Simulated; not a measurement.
## Structures of Ti₂GeC: which is lowest?

Plane-wave DFT with scalar-relativistic PAW potentials, cutoff 420 eV, Γ-centred meshes chosen by cell and gap, Gaussian smearing with energies taken to zero width. Every cell was relaxed (cell and atoms) in a run of its own, within the symmetry of its start. Functional: PBEsol.

Relaxed structures (starts from databases or built by putting these elements on another compound's sites):
A. P4/mmm, 4 atoms in the computed cell, a = 4.102 Å, c = 3.547 Å; sites (symmetry × multiplicity) Ti mmm. × 2, Ge 4/mmm × 1, C 4/mmm × 1; start: built
B. P4/nmm, 8 atoms in the computed cell, a = 3.450 Å, c = 8.800 Å; sites (symmetry × multiplicity) Ti -4m2 × 2 + 4mm × 2, Ge -4m2 × 2, C 4mm × 2; start: built

Rank them by energy. Could pressure change the order?

| structure | group | E − E(lowest) (meV/atom) | V (Å³/atom) | gap on mesh (eV) |
| --- | --- | --- | --- | --- |
| A | P4/mmm | 0.0 | 14.92 | 0.00 |
| B | P4/nmm | 31 | 13.09 | 0.00 |

A is lowest, 31 meV/atom under B. B is denser by 1.83 Å³/atom, so pressure favours it: ΔE/ΔV, with ΔE in eV and 1 eV/Å³ = 160.2 GPa, gives about 2.7 GPa for equal enthalpy if both cells were rigid, a rough figure since the two compress differently. Other structures may lie lower than all of these, and vibrations aren't counted.

Of two timed runs behind this (PBEsol cell relaxation; inputs of 4 to 8 atoms), the shorter took 77 s of wall time and the longer 2.6 min, on one thread of Arm Neoverse V1. Launch command: `dft run input.yaml --threads 1 --pin off --max-ram 2560MiB --backend cpu --events-out ev --progress --plain --runs-dir out`. The hosts were shared with other jobs. The program was a development build.
